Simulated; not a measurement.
The cell is PbO (wurtzite); cell and atoms were relaxed with r2SCAN. Space group P6_3mc (No. 186), hexagonal; conventional cell a = 4.197 Å, c = 5.622 Å, 21.44 Å³ an atom. Around Pb lie 4 O at 2.33–2.47 Å; around O lie 4 Pb at 2.33–2.47 Å.

```
Pb O
1.0
     4.19686    0.00000    0.00000
    -2.09843    3.63459    0.00000
     0.00000    0.00000    5.62229
Pb O
2 2
Direct
  0.33333 0.66667 0.98047
  0.66667 0.33333 0.48047
  0.33333 0.66667 0.39453
  0.66667 0.33333 0.89453
```

4 runs of the program on this cell differ in the functional (and in the settings that go with it). Levels are in eV from each run's valence top; v1 is the last filled band, c1 the first empty one.

Run A, mean stress +0.2 GPa (compression positive):

| point | v5 | v3 | v1 | c1 | c2 | c3 |
| --- | --- | --- | --- | --- | --- | --- |
| Γ | -3.49 | -2.69 | -2.69 | 4.68 | 5.55 | 5.55 |
| M | -4.32 | -3.11 | -0.87 | 2.81 | 4.25 | 5.82 |
| K | -4.04 | -3.57 | -0.28 | 4.02 | 4.97 | 4.97 |
| A | -3.07 | -3.07 | -1.90 | 4.44 | 4.44 | 5.67 |
| L | -3.72 | -3.18 | -0.70 | 2.50 | 2.50 | 5.71 |
| H | -4.44 | -2.90 | 0.00 | 2.76 | 2.76 | 4.26 |

Run B, mean stress +0.2 GPa (compression positive):

| point | v5 | v3 | v1 | c1 | c2 | c3 |
| --- | --- | --- | --- | --- | --- | --- |
| Γ | -3.55 | -2.75 | -2.75 | 5.38 | 6.25 | 6.25 |
| M | -4.39 | -3.16 | -0.91 | 3.48 | 4.94 | 6.54 |
| K | -4.11 | -3.63 | -0.29 | 4.71 | 5.66 | 5.66 |
| A | -3.13 | -3.13 | -1.94 | 5.12 | 5.12 | 6.38 |
| L | -3.78 | -3.23 | -0.72 | 3.16 | 3.16 | 6.39 |
| H | -4.52 | -2.95 | 0.00 | 3.41 | 3.41 | 4.95 |

Run C, mean stress 0.0 GPa (compression positive):

| point | v5 | v3 | v1 | c1 | c2 | c3 |
| --- | --- | --- | --- | --- | --- | --- |
| Γ | -3.06 | -2.32 | -2.31 | 4.04 | 4.96 | 4.96 |
| M | -3.86 | -2.70 | -0.84 | 2.28 | 3.70 | 5.19 |
| K | -3.59 | -3.15 | -0.22 | 3.37 | 4.44 | 4.44 |
| A | -2.67 | -2.67 | -1.69 | 3.88 | 3.88 | 5.10 |
| L | -3.28 | -2.80 | -0.68 | 2.04 | 2.04 | 5.12 |
| H | -3.99 | -2.53 | 0.00 | 2.34 | 2.34 | 3.63 |

Run D, mean stress -3.5 GPa (compression positive):

| point | v5 | v3 | v1 | c1 | c2 | c3 |
| --- | --- | --- | --- | --- | --- | --- |
| Γ | -2.92 | -2.14 | -2.14 | 3.75 | 4.59 | 4.59 |
| M | -3.72 | -2.54 | -0.83 | 2.09 | 3.40 | 4.79 |
| K | -3.45 | -2.99 | -0.18 | 3.16 | 4.08 | 4.08 |
| A | -2.51 | -2.51 | -1.58 | 3.54 | 3.54 | 4.71 |
| L | -3.13 | -2.65 | -0.68 | 1.83 | 1.83 | 4.75 |
| H | -3.85 | -2.35 | 0.00 | 2.03 | 2.03 | 3.39 |

**Question.** Match the runs to LDA, r2SCAN, HSE06, PBE0.

**Answer.** A is HSE06, B is PBE0, C is r2SCAN, D is LDA. In order of the gap: LDA 1.75, r2SCAN 1.95, HSE06 2.42, PBE0 3.08 eV.

Simulation only: spin-unpolarised, and no claim that this is the phase found in nature.

Spin-orbit coupling is left out; in compounds of Pb, Bi, Tl or Hg it can lower a gap by up to about 1 eV, split its edges or invert the bands.

The program warns that its thresholds are loose for a hybrid's stress.

The meshes of the hybrids are coarse, so their gaps aren't converged to the digits shown.

Wall time of the runs with 4 atoms in the input: LDA single point, 14 s; PBE band structure, 19 s; r2SCAN single point, 34 s; r2SCAN relaxation, 67 s; PBE relaxation, 3 min; HSE06 single point, 4.1 min; PBE0 single point, 4.2 min. They ran on 2 threads of Arm Neoverse N1. Launch command: `dft run input.yaml --threads 2 --pin off --max-ram 2211MiB --backend cpu --events-out ev --progress --plain --runs-dir out`. The times give a sense of scale, and aren't a controlled comparison. The hosts were shared with other jobs. The program was a development build.
